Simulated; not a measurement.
**Equation of state of bismuth, bcc**

All numbers below come from an electronic-structure code, DFT, r2SCAN, plane waves (500 eV) with PAW, scalar-relativistic. (PAW data from PBE, frozen cores regenerated.)

The cell is scaled uniformly from the relaxed one, with fractional coordinates and shape fixed. Energies are extrapolated to zero smearing, pressures are those at the given smearing. Magnetic state: spin not included.

```
V (Å³/atom)  E − E₀ (meV/atom)  P (GPa)
     27.477               98.5     9.42
     28.725               40.7     5.55
     29.974                9.7     2.47
     31.223                0.0    -0.01
     32.472                7.8    -2.01
     33.721               29.8    -3.63
     34.970               63.3    -4.91
```

Problem. Fit a third-order Birch-Murnaghan equation.

Solution. V₀ = 31.24 Å³/atom, B₀ = 56 GPa, B₀′ = 4.2.

Time and hardware: 7 timed runs behind this (r2SCAN equation of state) needed 6.1 to 11 s of wall time each (median 9.9 s), on one thread of Intel Xeon Platinum 8259CL (Skylake/Cascade Lake). The hosts were shared with other jobs. The program was a development build.
